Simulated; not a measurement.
Input

```yaml
crystal:
  lattice:
    - [-1.3936936485, 1.3936936485, 1.3936936485]
    - [1.3936936485, -1.3936936485, 1.3936936485]
    - [1.3936936485, 1.3936936485, -1.3936936485]
  atoms:
    - { symbol: Mn, position: [0.0, 0.0, 0.0], spin: 1.159, spin_axis: [0, 0, 1] }
hamiltonian:
  xc: r2scan
  pseudopotentials:
    kind: paw_fr
    paw:
      Mn: "pseudopotentials/Mn.paw"
basis:
  ecutwfc: 500
  fft_grid_basis: typed
kpoints:
  mp_grid: { grid: [16, 16, 16], shift: [0, 0, 0] }
magnetization:
  noncollinear: true
  spin_orbit: true
scf:
  occupations: { method: fermi_dirac, width: 0.05 }
```

Output

```
Engine: dft, x86_64-unknown-linux-gnu
Pseudopotentials: kind: paw_fr
Pseudopotential: Mn, paw_fr, valence charge 15, recommended cutoff 500 eV (meta_gga) 
Functional definition: r2SCAN
  parameter k0 = 0.174
  parameter k1 = 0.065
  parameter a1 = 4.9479
  exchange = r2scan_x(k0 = k0, k1 = k1, a1 = a1)
  correlation = r2scan_c
Crystal: 1 atoms, lattice volume = 10.828 Å³
Basis set: ecut = 500 eV, 249 PW (Γ), exchange–correlation on 72×72×72 points (64 copies of the dense FFT grid, shifted against one another)
Bands: 24, of which v1, the nominal top of the filled ones, is band 15 counted from 1 (14 counted from 0)
Symmetry: 8 space group operations + 8 with time reversal
Magnetic group: BNS 139.537 (UNI 1197), of the structure as read, at distance tolerance 2.2e-5 Å
k-points: 349 of 4096 (time reversal used)
Projection manifold: j_resolved (fully-relativistic pseudo-atomic orbitals)
Non-local potential: Mn, projectors of the file, l = 0: 3, l = 1: 4, l = 2: 6, l = 3: 2
PAW form: soft (Blöchl's): semilocal exchange-correlation on the pseudo side does not see the compensation charge
PAW frozen core: Mn, regenerated for the run's functional (the file was generated under x = pbe(κ = 0.804, μ = 0.2195149727645171), c = pbe(β = 0.06672455060314922))
PAW one-centre angular grid: Mn, 590 points (default); XC on 224 Gauss nodes
Initial density: superposition of atomic densities (chi_scale 0.1, normalization cell)
Starting moments: Σ|m| = 1.159 μB on 1 of 1 site
Initial wavefunctions: pseudopotential atomic-orbital guess
Functional: x = r2scan, c = r2scan; τ floored in thin density (d = 2e-4 eV/Å³)
SCF iter   1: F=—  HF=-3902.520023 eV  |F-HF|=—  |Δ(HF+E_count)|=         —  Δρ=1.31e-1  dr2=1.23e0  dr2_τ=1.17e-2  dr2_m=2.54e-2  ethr=3.10e-3  |M|=9.46e-1 ∫|m|=9.49e-1 μB  |m|>n=0.0e0 m-floor=0.0e0 τ_xc=0.0e0  β_m=1.00  ⟨swp⟩=6.4  Hψ=44489  notcnv=0  defer=48
SCF iter   2: F=—  HF=-3902.354716 eV  |F-HF|=—  |Δ(HF+E_count)|=   1.65e-1  Δρ=3.09e-2  dr2=1.71e-2  dr2_τ=3.86e-3  dr2_m=2.37e-2  ethr=3.10e-3  |M|=1.01e0 ∫|m|=1.05e0 μB  |m|>n=0.0e0 m-floor=0.0e0 τ_xc=5.6e-6  β_m=1.00  ⟨swp⟩=3.5  Hψ=19228  notcnv=0  defer=696  κ⁻¹=1.0e0(r=1)
SCF iter   3: F=—  HF=-3902.352486 eV  |F-HF|=—  |Δ(HF+E_count)|=   2.23e-3  Δρ=1.99e-2  dr2=8.78e-3  dr2_τ=3.13e-4  dr2_m=1.67e-3  ethr=1.14e-4  |M|=1.02e0 ∫|m|=1.08e0 μB  |m|>n=0.0e0 m-floor=0.0e0 τ_xc=1.5e-5  β_m=1.00  ⟨swp⟩=2.3  Hψ=14360  notcnv=0  defer=688  κ⁻¹=1.4e-3(r=2)
SCF iter   4: F=—  HF=-3902.369276 eV  |F-HF|=—  |Δ(HF+E_count)|=   1.68e-2  Δρ=5.50e-3  dr2=2.00e-3  dr2_τ=1.96e-5  dr2_m=4.72e-4  ethr=5.85e-5  |M|=1.03e0 ∫|m|=1.10e0 μB  |m|>n=0.0e0 m-floor=0.0e0 τ_xc=2.5e-5  β_m=1.20  ⟨swp⟩=2.5  Hψ=15842  notcnv=0  defer=689
Mixer restart at iter 4: flushing history
...
SCF iter  35: F=-3902.397722 eV  HF=-3902.397618 eV  |F-HF|=1.04e-4  |Δ(HF+E_count)|=   8.07e-4  Δρ=1.11e-3  dr2=1.84e-5  dr2_τ=3.69e-6  dr2_m=2.94e-5  ethr=4.11e-10  |M|=1.10e0 ∫|m|=1.19e0 μB  |m|>n=0.0e0 m-floor=0.0e0 τ_xc=4.0e-4  ⟨swp⟩=1.6  Hψ=37924  notcnv=0
Mixer restart at iter 35: flushing history
iteration 35: the SCF's residuals had fallen too slowly under its mixing. It goes on by minimising its free energy, and can end on another state than longer mixing would; under `scf.algorithm: density_mixing` no SCF does so, but by `scf.convergence.dm_fallback`
SCF iter  36: F=—  HF=-3902.399602 eV  |F-HF|=—  |Δ(HF+E_count)|=   1.98e-3  Δρ=1.18e-3  dr2=1.57e-5  dr2_τ=2.25e-6  dr2_m=3.43e-5  ethr=4.11e-10  |M|=1.09e0 ∫|m|=1.19e0 μB  |m|>n=0.0e0 m-floor=0.0e0 τ_xc=7.3e-4  ⟨swp⟩=5.1  Hψ=68083  notcnv=0
SCF iter  37: F=—  HF=-3902.399904 eV  |F-HF|=—  |Δ(HF+E_count)|=   3.01e-4  Δρ=1.51e-4  dr2=1.09e-6  dr2_τ=3.35e-8  dr2_m=2.23e-7  ethr=4.11e-10  |M|=1.08e0 ∫|m|=1.18e0 μB  |m|>n=0.0e0 m-floor=0.0e0 τ_xc=8.7e-4  ⟨swp⟩=4.6  Hψ=39796  notcnv=0
SCF iter  38: F=-3902.399904 eV  HF=-3902.399904 eV  |F-HF|=5.40e-9  |Δ(HF+E_count)|=   2.84e-7  Δρ=1.34e-5  dr2=5.48e-9  dr2_τ=3.77e-10  dr2_m=2.25e-9  ethr=4.11e-10  |M|=1.08e0 ∫|m|=1.18e0 μB  |m|>n=0.0e0 m-floor=0.0e0 τ_xc=8.7e-4  ⟨swp⟩=3.0  Hψ=30235  notcnv=0
SCF iter  39: F=-3902.399904 eV  HF=-3902.399904 eV  |F-HF|=5.39e-9  |Δ(HF+E_count)|=  6.37e-12  Δρ=1.34e-5  dr2=5.47e-9  dr2_τ=3.77e-10  dr2_m=2.25e-9  ethr=3.66e-11  |M|=1.08e0 ∫|m|=1.18e0 μB  |m|>n=0.0e0 m-floor=0.0e0 τ_xc=8.7e-4  ⟨swp⟩=1.7  Hψ=29546  notcnv=0
at 8 of the mixer's solves, the last at iteration 34, it left a direction of its history that read negative out of its fit and stepped the other way along it
SCF 1 converged in 39 iterations: F = -3902.399904 eV  dr2 = 5.47e-9
SCF converged after 39 iterations
Magnetization: |M| = 1.0832 μB,  M = (+0.0000, +0.0000, +1.0832) μB
Absolute magnetization: 1.1805 μB (∫|m|, with the PAW one-centre terms)
  site 0: m = (-0.0000, +0.0000, +1.1241) μB, |m| = 1.1241 μB  (R = 1.00 Å)
Free energy (F): -3902.399904 eV
Harris-Foulkes:  -3902.399904 eV  (|F-HF|=5.39e-9)
Internal energy: -3902.389687 eV  (E = F + TS)
E sigma→0 (E₀):  -3902.394795 eV
Entropy (-TS):   -0.010217 eV (-10.217 meV/atom)
Fermi energy:    20.123529 eV
--- Per-component energies (eV) ---
  E_band       = -178.390151
  E_kinetic    = 308.031567
  E_local      = -1570.014336  (includes V_loc(G=0)·N_el)
  E_nonlocal   = 238.513039
  E_hartree    = 653.479739
  E_xc         = -111.711272
  E_vxc        = -164.659390  (∫ρ·V_xc dr)
  E_paw        = -1305.373557  (= ΣΔE_a)
  E_vpaw       = -308.528487  (= ΣTr[D̂ρ^β])
  E_aug_tail   = -0.000004  (compensation charges beyond the density's cutoff)
  E_vtau       = 11.305794  (kinetic-family band-sum trace: ∫τ·v_τ [+ j·A + Jᵃ·Aᵃ] dr)
  E_ewald      = -2115.031897
  E_core_change = -0.282965  (= ΣΔE_core)
  E_smearing   = -0.010217  (= −TS)
  E_closure    = 0.000000  (closes the sum)
  Σ components = -3902.399904   (vs F -3902.399904, Δ=0.00e0)
--- Band table (eV; the first three rows and the last of 349) ---
  k-point 0: bands = ["-63.0371", "-61.3407", "-30.6515", "-30.2903", "-29.6158", "-28.4332", "-28.4037", "-27.7707", "11.0315", "11.3122", "18.0351", "18.0812", "18.6007", "19.3258", "19.4124", "19.4584", "19.6858", "20.2252", "21.7551", "22.4776", "44.8493", "44.8497", "44.8986", "44.9501"]
  k-point 1: bands = ["-63.0310", "-61.3341", "-30.6656", "-30.3002", "-29.6309", "-28.4437", "-28.4196", "-27.7872", "11.2162", "11.4926", "17.9956", "18.1725", "18.5918", "19.3123", "19.3635", "19.5529", "19.6917", "20.1613", "21.6778", "22.4816", "44.2309", "44.2667", "44.7578", "44.8296"]
  k-point 2: bands = ["-63.0134", "-61.3152", "-30.7075", "-30.3285", "-29.6718", "-28.4732", "-28.4685", "-27.8296", "11.7542", "12.0165", "17.8312", "18.4942", "18.5386", "19.1720", "19.2505", "19.6983", "19.8929", "20.0349", "21.5026", "22.4968", "42.5515", "42.6480", "44.3044", "44.3240"]
  k-point 348: bands = ["-62.7595", "-61.0421", "-31.1582", "-30.8108", "-30.1536", "-28.9968", "-28.9693", "-28.3548", "14.7574", "15.0872", "15.9308", "16.3690", "21.1817", "21.2390", "21.8273", "22.6780", "22.7754", "22.8354", "31.0214", "31.1046", "31.2585", "31.3480", "31.3695", "31.4551"]
```

Launched by

```sh
dft run input.yaml --threads 1 --pin off --max-ram 3584MiB --backend cpu --events-out ev --progress --plain --runs-dir out
```

On 1 thread of Intel(R) Xeon(R) Platinum 8259CL CPU @ 2.50GHz (Skylake/Cascade Lake) (shared host) this took about 460 s of wall time and 440 s of CPU time.
